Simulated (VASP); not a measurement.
# InPd, density of states: which settings are enough?

InPd, Pm-3m (no. 221), 2 atoms in the cell. RSCAN; PAW potentials In_d, Pd (PBE set). VASP 6.6.1.

Wanted: density of states by 0.5 eV bins within 8 %; centre of the states within 12 eV below the valence top within 0.03 eV; states at the Fermi level within 8 %.

What the run is for: density of states.

Centre of the states within 12 eV below the valence top: counted from the Fermi level.

POSCAR:
```
InPd
1.0
    3.2718847800      0.0000000000      0.0000000000
    0.0000000000      3.2718847800      0.0000000000
    0.0000000000      0.0000000000      3.2718847800
In Pd
1 1
Direct
    0.0000000000      0.0000000000      0.0000000000
    0.5000000000      0.5000000000      0.5000000000
```

The series start from Plane-wave cutoff (eV): 290; k-point mesh: 11 × 11 × 11; Energy points (NEDOS): 2001; Occupations for the DOS: ISMEAR=-5; Electronic threshold (eV): 1e-6; Precision mode (PREC): Accurate. Each series keeps the choices made before it, and each single choice may use up half of a tolerance.

## Plane-wave cutoff (eV)

| Plane-wave cutoff (eV) | Density of states by 0.5 eV bins, largest deviation against the largest value | Centre of the states within 12 eV below the valence top (eV) | States at the Fermi level (states/eV/atom) | SCF iterations | Time (s) |
|---|---|---|---|---|---|
| 200 | 6.1 % | -3.799 | 0.3338 | 19 | 42 |
| 250 | 0.84 % | -3.770 | 0.3411 | 17 | 82 |
| 290 | 0.72 % | -3.768 | 0.3417 | 17 | 87 |
| 320 | 1.1 % | -3.763 | 0.3402 | 17 | 108 |
| 400 | 0.064 % | -3.771 | 0.3411 | 17 | 145 |
| 500 (reference) | 0 % | -3.771 | 0.341 | 17 | 140 |

## k-point mesh

| k-point mesh | Density of states by 0.5 eV bins, largest deviation against the largest value | Centre of the states within 12 eV below the valence top (eV) | States at the Fermi level (states/eV/atom) | SCF iterations |
|---|---|---|---|---|
| 5 × 5 × 5 | 14 % | -3.776 | 0.4835 | 17 |
| 6 × 6 × 6 | 6.5 % | -3.736 | 0.4231 | 18 |
| 7 × 7 × 7 | 7.7 % | -3.794 | 0.3504 | 17 |
| 9 × 9 × 9 | 2.7 % | -3.764 | 0.3641 | 17 |
| 11 × 11 × 11 | 2.1 % | -3.770 | 0.3411 | 17 |
| 13 × 13 × 13 | 2.4 % | -3.770 | 0.3317 | 17 |
| 17 × 17 × 17 | 1.3 % | -3.767 | 0.3225 | 17 |
| 20 × 20 × 20 | 0.85 % | -3.770 | 0.3196 | 17 |
| 25 × 25 × 25 (reference) | 0 % | -3.772 | 0.317 | 17 |

## Energy points (NEDOS)

| Energy points (NEDOS) | Density of states by 0.5 eV bins, largest deviation against the largest value | Centre of the states within 12 eV below the valence top (eV) | States at the Fermi level (states/eV/atom) | SCF iterations | Time (s) |
|---|---|---|---|---|---|
| 301 | 21 % | -3.742 | 0.3232 | 17 | 226 |
| 501 | 12 % | -3.756 | 0.323 | 17 | 224 |
| 1001 | 2.7 % | -3.772 | 0.3236 | 17 | 236 |
| 2001 | 1.1 % | -3.767 | 0.3225 | 17 | 217 |
| 4001 (reference) | 0 % | -3.767 | 0.3231 | 17 | 215 |

## Occupations for the DOS

| Occupations for the DOS | Density of states by 0.5 eV bins, largest deviation against the largest value | Centre of the states within 12 eV below the valence top (eV) | States at the Fermi level (states/eV/atom) | SCF iterations | Time (s) |
|---|---|---|---|---|---|
| ISMEAR=-5 | 0 % | -3.772 | 0.3236 | 17 | 236 |
| ISMEAR=-4 | 2.6 % | -3.760 | 0.3222 | 17 | 236 |
| ISMEAR=0 SIGMA=0.05 | 9.4 % | -3.733 | 0.3398 | 17 | 261 |
| ISMEAR=0 SIGMA=0.1 | 8.4 % | -3.735 | 0.3418 | 17 | 255 |
| ISMEAR=-15 SIGMA=0.025 | 0.19 % | -3.772 | 0.3236 | 17 | 254 |
| ISMEAR=1 SIGMA=0.1 | 9.9 % | -3.729 | 0.3397 | 17 | 273 |

## Electronic threshold (eV)

| Electronic threshold (eV) | Density of states by 0.5 eV bins, largest deviation against the largest value | Centre of the states within 12 eV below the valence top (eV) | States at the Fermi level (states/eV/atom) | SCF iterations | Time (s) |
|---|---|---|---|---|---|
| 0.001 | 1.2 % | -3.771 | 0.3238 | 13 | 188 |
| 0.0001 | 1.2 % | -3.771 | 0.3238 | 13 | 211 |
| 1e-5 | 1 % | -3.771 | 0.3239 | 15 | 238 |
| 1e-6 (reference) | 0 % | -3.772 | 0.3236 | 17 | 236 |

## Precision mode (PREC)

| Precision mode (PREC) | Density of states by 0.5 eV bins, largest deviation against the largest value | Centre of the states within 12 eV below the valence top (eV) | States at the Fermi level (states/eV/atom) | SCF iterations | Time (s) |
|---|---|---|---|---|---|
| Normal | 0.15 % | -3.772 | 0.3239 | 13 | 61 |
| Accurate (reference) | 0 % | -3.771 | 0.3238 | 13 | 188 |

## Question

The rows run from the loosest to the tightest (no order: occupations for the DOS). For each series: choose the loosest value from which every tighter one stays within half of the tolerance; where there is no order, keep the first row unless others stay within half of the tolerance and take at least 30 % less time, and then take the fastest.

## Answer

- Plane-wave cutoff (eV): 250
- k-point mesh: 17 × 17 × 17
- Energy points (NEDOS): 1001
- Occupations for the DOS: ISMEAR=-5
- Electronic threshold (eV): 0.001
- Precision mode (PREC): Normal

## All choices together

| Input | Density of states by 0.5 eV bins, largest deviation against the largest value | Centre of the states within 12 eV below the valence top (eV) | States at the Fermi level (states/eV/atom) | Time (s) |
|---|---|---|---|---|
| the program's defaults in the DOS step but for cutoff and precision (naive) | 49 % | -4.101 | 0.7999 | 6.3 |
| chosen settings | 2.4 % | -3.772 | 0.3239 | 61 |
| reference settings throughout | 0 % | -3.769 | 0.3161 | 774 |

The tolerance is met.

## The input

INCAR:
```
SYSTEM = InPd
METAGGA = RSCAN
ISMEAR = -5
LWAVE = .False.
LCHARG = .False.
NBANDS = 28
PREC = Normal
LASPH = .True.
LREAL = .False.
ALGO = Normal
EDIFF = 0.001
NELM = 120
GGA_COMPAT = .False.
ENCUT = 250
LMIXTAU = .True.
LMAXMIX = 4
NEDOS = 1001
LORBIT = 11
```

KPOINTS:
```
Automatic mesh
0
Gamma
  17 17 17
  0 0 0
```

Commands:
```
cat potpaw_PBE.64/In_d/POTCAR potpaw_PBE.64/Pd/POTCAR > POTCAR
mpirun -np 1 vasp_std > vasp.out
```

The chosen input took VASP 6.6.1 61 s on 1 core (Intel Xeon Platinum 8259CL @ 2.50GHz (Skylake/Cascade Lake)), a shared host.

## An input that fails: tetrahedra on too few k points

VASP's message: IBZKPT: tetrahedron method fails for NKPT<4. NKPT = 1.

k mesh: 11 × 11 × 11 becomes 1 × 1 × 1.

Changes against the starting input:
```
- NELM = 120
+ NELM = 76
```
